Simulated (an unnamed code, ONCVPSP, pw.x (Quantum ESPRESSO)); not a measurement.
**Be (Z = 4): does the ONCV potential hold in the solid?**

Be (Z = 4), optimised norm-conserving Vanderbilt (ONCV), made with ONCVPSP 4.0.1.1 (patched build) (PBE, scalar-relativistic). Core [He], reference 2s0.5 (charge +1.5). Waves: 2s: rc 1.95 bohr, ncon 3, nbas 6, qcut 2.7 1/bohr, 2 projectors, debl 1.4 Ha; p scattering state at 0.15 Ha: rc 1.65 bohr, ncon 4, nbas 9, qcut 5.5 1/bohr, 2 projectors, debl 3.3 Ha; d scattering state at 0.05 Ha: rc 1.50 bohr, ncon 4, nbas 7, qcut 6.6 1/bohr, 2 projectors, debl 0.9 Ha. Local part: polynomial inside 1.15 bohr (lpopt 5, dvloc0 0 Ha). Core correction: none.

In the p channel the program set the typed energies aside and used 0.050, 3.350 Ha.

Atomic tests: cutoffs needed: 9.6 Ha and 24 Ha (the cutoffs (Ha) at which the residual kinetic energy of the hardest occupied pseudo-wave falls to 1 and 0.1 mHa per electron); ghost test: no bound ghost flagged; no localised positive-energy state flagged; configuration tests: 1 of 4 tests not solved or not reliable.

Crystal test: sc Be in pw.x 7.5, no spin, 15³ k-points, Fermi–Dirac smearing 0.01 Ry, cutoffs 55/220 Ry. The reference is all-electron LAPW (unnamed code) with the same functional, mesh and smearing; V0 and B0 come from Birch–Murnaghan fits to the pressures at five volumes. Errors are pseudo minus all-electron; Δ is the rms difference of the E(V) curves that follow from these fits, minima aligned, over ±6 % about the mean V0. Mesh and smearing are coarse, so the numbers serve the comparison and aren't converged zero-temperature values; the lattice is a test structure that the element need not adopt.

All-electron: a0 = 2.173 Å (V0 = 10.26 Å³/atom), B0 = 75.0 GPa.

How far does the potential miss the all-electron equation of state?

mean pressure error (GPa): -3.60; a0 (Å): 2.138; a0 error (%): -1.61; B0 error (%): +2.1; Δ (meV/atom): 8.1. This is a poor potential for the solid. Atomic configuration tests: 1 of 4 tests not solved or not reliable.

| V (Å³/atom) | P all-electron (GPa) | P pseudo (GPa) |
| --- | --- | --- |
| 9.631 | 5.30 | 1.16 |
| 9.885 | 3.01 | -0.84 |
| 10.138 | 0.95 | -2.63 |
| 10.391 | -0.91 | -4.24 |
| 10.645 | -2.57 | -5.68 |

At the middle volume, how do free energy and pressure move when the wave cutoff is lowered (ecutrho kept at four times it)?

| cutoff (Ry) | shift of F (meV/atom) | shift of P (GPa) |
| --- | --- | --- |
| 25 | +20.5 | -0.29 |
| 33 | +15.4 | -0.22 |
| 44 | +3.5 | -0.36 |

The run at the middle volume (120 k-points, 6 iterations) took about 4.6 s on one core of a shared host (Neoverse-N1, 64 threads, 124 GiB, load 50).
